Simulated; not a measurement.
## What DFT gives for TiNi

```
Ni Ti
1.0
     2.94902    0.00000    0.00000
     0.00000    2.94902    0.00000
     0.00000    0.00000    2.94902
Ni Ti
1 1
Direct
  0.00000 0.00000 0.00000
  0.50000 0.50000 0.50000
```

Method: PBE, no spin polarisation; PAW, plane waves to 420 eV, 11×11×11 Γ-centred mesh, fermi-dirac occupations (width 0.1 eV), atoms fixed.

Describe some of the short contacts.

Ni–Ti at 2.55 Å: least valence density 0.29 e/Å³ and ELF 0.20 there. Ni–Ni at 2.95 Å: least valence density 0.24 e/Å³ and ELF 0.40 there. Ti–Ti at 2.95 Å: least valence density 0.18 e/Å³ and ELF 0.21 there. Both are smooth PAW fields, read partly inside the augmentation spheres.

Are the atoms at rest?

The forces vanish by the symmetry of the sites.

Is it stable against the elements?

-0.33 eV an atom against the elements' usual phases (free molecules for gases, crystals otherwise, with no correction for O₂ or N₂), so it is bound against them; other compounds may still compete. Relaxing would lower it.

Which element gives electrons and which takes them?

Bader charges in e: Ti +1.20, Ni -1.20. In the mean Ti gives up most and Ni takes most.

Is there a gap?

It is a metal, with about 2.7 states/eV a cell as the mean within 0.25 eV of the Fermi level, mostly Ti d (60 %) and Ni d (29 %).

Origin: a known structure type with other elements, at an estimated volume, so it need not be a known compound. Caveats: no spin polarisation, so a magnetic state may lie lower.

Timing: the run behind this (2 atoms in its input) took 15 s on one thread (processor not recorded). The program was a development build.
